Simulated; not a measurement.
The elements of this relaxed trial crystal are hidden behind letters.

```
lattice vectors (Å)
   3.2666    0.0000    0.0000
  -1.6333    2.8290    0.0000
   0.0000    0.0000   18.6065
fractional positions
X 0.3333 0.6667 0.0974
X 0.3333 0.6667 0.9026
X 0.6667 0.3333 0.7701
X 0.3333 0.6667 0.3660
X 0.6667 0.3333 0.5000
X 0.6667 0.3333 0.2299
X 0.3333 0.6667 0.6340
Z 0.0000 0.0000 0.0000
```

All numbers below come from an electronic-structure code, DFT PBE, scalar-relativistic, plane waves, PAW. Plane waves to 420 eV, a 12×12×2 mesh through Γ for the 8-atom cell and 0.10 eV Gaussian smearing; no spin polarisation.

```
Space group                                : P-6m2 (No. 187)
Conventional cell                          : a = 3.267 Å, c = 18.607 Å
Volume per atom                            : 21.49 Å³
Density                                    : 12.38 g/cm³
Formation energy                           : −0.36 eV/atom
Gap on the 12×12×2 mesh of the 8-atom cell : 0 eV (a metal)
```

Energies are uncorrected and count from the elements' standard states at the same level.

Problem. X is a d-block element of period 6 and Z is a p-block element of period 3. Which elements are they?

Solution. X = Hf, Z = S, so the formula is Hf7S. Density times volume gives a mean mass of 12.38 × 21.49/1.6605 = 160.2 u per atom, and this set has 160.2 u. Around Hf on a site of symmetry 3m lie 3 S at 2.62 Å, 9 Hf at 3.10–3.27 Å and 1 Hf at 3.62 Å; Hf on a second site of symmetry 3m is surrounded by 12 Hf at 3.10–3.27 Å; around S lie 6 Hf at 2.62 Å and 6 S at 3.27 Å; 2 more sites not described. Other sets within the hints have nearly the same mass, so mass alone doesn't settle it; this one was computed.

Spin–orbit coupling, which can matter for Hf, is left out. A later test with randomly moved atoms came back to the same energy, though modes that don't fit the test's cell weren't probed.

Time and hardware: of two of the runs behind this (PBE cell relaxation; inputs of 8 atoms), the shorter took 45 s of wall time and the longer 3.4 min, on one thread of Intel Xeon 6975P-C (Granite Rapids). Launch command: `dft run input.yaml --threads 1 --pin off --max-ram 2560MiB --backend cpu --events-out ev --progress --plain --runs-dir out`. The hosts were shared, so the times are rough. The program was a development build.
